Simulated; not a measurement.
All numbers below come from DFT PBE, scalar-relativistic, plane waves, PAW. Settings: cutoff 420 eV, Γ-centred meshes spaced at most about 0.3 Å⁻¹, and about 0.25 Å⁻¹ or finer for metals (2π included), Gaussian smearing. No spin polarisation.

These are static total energies at zero pressure.

Two relaxed structures of LaH2Rh3:

1.

Space group Cmm2 (No. 35). a = 4.632 Å, b = 7.977 Å, c = 5.262 Å, α = 90.00°, β = 90.00°, γ = 90.00°
```tsv
atom	site	symmetry	x	y	z
La	2b	mm2	0.5000	0.0000	0.4657
H	4c	..2	0.2500	0.2500	0.2558
Rh	4e	m..	0.5000	0.6632	0.0504
Rh	2b	mm2	0.5000	0.0000	0.9359
```

2.

Space group P-3m1 (No. 164). a = 4.431 Å, b = 4.431 Å, c = 5.465 Å, α = 90.00°, β = 90.00°, γ = 120.00°
```
atom  site  symmetry       x       y       z
  La    1a      -3m.  0.0000  0.0000  0.0000
   H    2d       3m.  0.3333  0.6667  0.9031
  Rh    2d       3m.  0.3333  0.6667  0.6080
  Rh    1b      -3m.  0.0000  0.0000  0.5000
```

Question: Which would you expect to be lower, and how large is the difference?

Answer: Cell 1 is lower, by 11 meV/atom. Cell 1 has space group Cmm2 (No. 35), 16.2 Å³/atom and no gap on its mesh; cell 2 has space group P-3m1 (No. 164), 15.5 Å³/atom and no gap. Counting H atoms around La and Rh (those within 1.25 times the shortest such distance or 1.15 times the sum of covalent radii; a plus sign parts nearer from farther groups; the shortest distance is added where it is long for a bond; a slash parts the counts of unlike sites), cell 1 has La 4, Rh 2/4 from 2.9 Å and cell 2 has La 6, Rh 1/6+6 from 3.4 Å. The lower one is the more open, so pressure narrows the difference. In cell 1, La is surrounded by 1 Rh at 2.47 Å, 4 H at 2.56 Å, 1 Rh at 2.79 Å and 6 Rh at 3.44–3.46 Å; H is surrounded by 2 Rh at 1.73 Å, 2 H at 2.32 Å, 2 La at 2.56 Å and 2 Rh at 2.86 Å; around Rh on a site of symmetry m lie 2 H at 1.73 Å, 6 Rh at 2.60–2.75 Å and 3 La at 3.44–3.46 Å; 1 more site not described. In cell 2, La has 6 H at 2.61 Å, 2 Rh at 2.73 Å, 6 Rh at 3.34 Å, 6 Rh at 4.19 Å and 6 La at 4.43 Å; H has 1 Rh at 1.61 Å and 3 La at 2.61 Å; Rh on a site of symmetry 3m is surrounded by 1 H at 1.61 Å, 3 Rh at 2.63 Å, 3 Rh at 2.82 Å and 3 La at 3.34 Å; 1 more site not described. Both come from invented guesses. The lowest form computed isn't among them: it has space group R-3m (No. 166), 13.4 Å³/atom and lies 64 meV/atom below the best shown.

For metals, differences of a few meV/atom aren't resolved. With hydrogen, zero-point motion can shift such differences by 10 meV/atom or more. Cells relaxed within their symmetry can be saddle points. Some types were kept out of the candidates beforehand, so the set may lack a known form.
